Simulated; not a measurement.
# CaMg2Bi2: the cost of one run

Program: an electronic-structure code. Level of theory: DFT PBEsol, scalar-relativistic, plane waves, PAW. These are calculated values, not measurements.

15 further runs of the same task are left out: 15 set aside as unsound or not needed.

## (1) The starting structure

The structure is trigonal, space group P-3m1 (No. 164). Conventional cell: a = 4.734 Å, b = 4.734 Å, c = 7.599 Å, α = 90.00°, β = 90.00°, γ = 120.00°. Around Ca (site symmetry -3m) lie 6 Bi at 3.27 Å. Around Mg (site symmetry 3m) lie 4 Bi at 2.92 to 2.98 Å. Bi (site symmetry 3m) is surrounded by 4 Mg at 2.92 to 2.98 Å and 3 Ca at 3.27 Å.

Structure file:

```xyz
5
Lattice="4.7343 0.0000 0.0000 -2.3672 4.1000 0.0000 0.0000 0.0000 7.5988" Properties=species:S:1:pos:R:3 pbc="T T T"
Ca    0.0000    0.0000    0.0000
Mg    0.0000    2.7334    4.7794
Mg    2.3672    1.3667    2.8194
Bi    0.0000    2.7334    1.8019
Bi    2.3672    1.3667    5.7969
```

It is the result of an earlier relaxation at this level (volume 29.50 Å³/atom; gap on the mesh: 0.52 eV).

## (2) Plan of the line

The energy is mapped over the lattice constants a and c of the conventional cell.

- lattice constant a (and b): 7 values from 4.403 to 5.066 Å
- lattice constant c: 7 values from 6.991 to 8.207 Å

Nothing else is relaxed (fractional coordinates fixed). Energies count from the relaxed crystal. Points are written as (first, second).

## (3) Grid point (4.955 Å, 6.991 Å)

input.yaml

```yaml
crystal:
  lattice:
    - [4.9553, 0.0, 0.0]
    - [-2.47765, 4.2914156834, 0.0]
    - [0.0, 0.0, 6.9909]
  atoms:
    - { symbol: Ca, position: [0.0, 0.0, 0.0] }
    - { symbol: Mg, position: [0.3333333333, 0.6666666667, 0.628963797] }
    - { symbol: Mg, position: [0.6666666667, 0.3333333333, 0.371036203] }
    - { symbol: Bi, position: [0.3333333333, 0.6666666667, 0.2371340542] }
    - { symbol: Bi, position: [0.6666666667, 0.3333333333, 0.7628659458] }
basis:
  ecutwfc: 520.0
kpoints:
  mp_grid: { grid: [9, 9, 6] }
hamiltonian:
  xc: pbesol
scf:
  occupations: { method: fermi_dirac, width: 0.2 }
output:
  forces: true
  stress: true
  eigenvalues: true
```

Run with:

```sh
$ dft run input.yaml --threads 1 --pin off --max-ram 2048MiB --backend cpu --events-out ev --progress --plain --runs-dir out
```

Q: Estimate wall time and peak memory on 1 thread of Arm Neoverse V2, shared host.

About 20 s, with a peak of 0.62 GiB.
